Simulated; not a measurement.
## What DFT gives for KAlTe2O8

```xyz
12
Lattice="4.9598 0.0000 0.0000 -2.4799 4.2953 0.0000 0.0000 0.0000 8.3893" Properties=species:S:1:pos:R:3 pbc="T T T"
K     0.0000    0.0000    0.0000
Al    0.0000    0.0000    4.1946
Te   -0.0002    2.8637    1.8624
Te    2.4801    1.4316    6.5269
O    -0.0002    2.8637    0.1342
O     2.4801    1.4316    8.2550
O     0.7737    1.4776    2.6594
O     0.8134    4.2266    2.6594
O    -1.5871    2.8864    2.6594
O     0.8928    1.4089    5.7299
O     3.2536    2.8177    5.7299
O     3.2933    0.0687    5.7299
```

The numbers come from plane-wave PAW DFT: r2SCAN, no spin polarisation, 500 eV, 6×6×3 Γ-centred k points, fermi-dirac occupations (width 0.0102 eV). Nothing was relaxed.

Question: Which atom feels the largest force, and which way?

Answer: The largest is on Te3 (and as large on other atoms): 3.99 eV/Å, components (0.00, 0.00, 3.99). It makes 180° with the line to a nearest neighbour, O5 at 1.73 Å, pointing away from it.

Question: Is the cell too large or too small?

Answer: The pressure is 3.5 GPa (compression positive), so with the atoms held at these fractions the cell would first expand; the forces are large, so a full relaxation may end otherwise. The principal stresses -3.4, 6.9, 6.9 GPa differ, so its shape would change too.

Question: Is it stable against the elements?

Answer: -1.03 eV an atom against the elements' usual phases (free molecules for gases, crystals otherwise, with no correction for O₂ or N₂), so it is bound against them; other compounds may still compete. Relaxing would lower it.

Question: What do density and ELF say about some of the short contacts?

Answer: Te–O at 1.73 Å: least valence density 1.39 e/Å³ and ELF 0.45 there. K–O at 2.87 Å: least valence density 0.09 e/Å³ and ELF 0.03 there, a closed-shell (ionic or weak) contact. Al–O at 2.27 Å is left out, since its least density falls inside a PAW sphere. Both are smooth PAW fields, read partly inside the augmentation spheres.

Question: What is the band gap?

Answer: The gap on the k mesh is 2.12 eV; the mesh may miss the band edges, so the true gap of this level can be smaller.

Origin: a known structure type with other elements, at an estimated volume, so it need not be a known compound. Caveats: an odd or shifted mesh can miss the band edges, so this level's true gap may be smaller; no spin-orbit coupling, which can shift this gap by tenths of an eV; atoms or cell far from equilibrium.

Time and hardware: the run behind this (12 atoms in its input) took 56 s (wall time) on one thread (processor not recorded). Launch command: `dft run input.yaml --threads 1 --pin off --max-ram 2560MiB --backend cpu --events-out ev --progress --plain --runs-dir out`. The program was a development build.
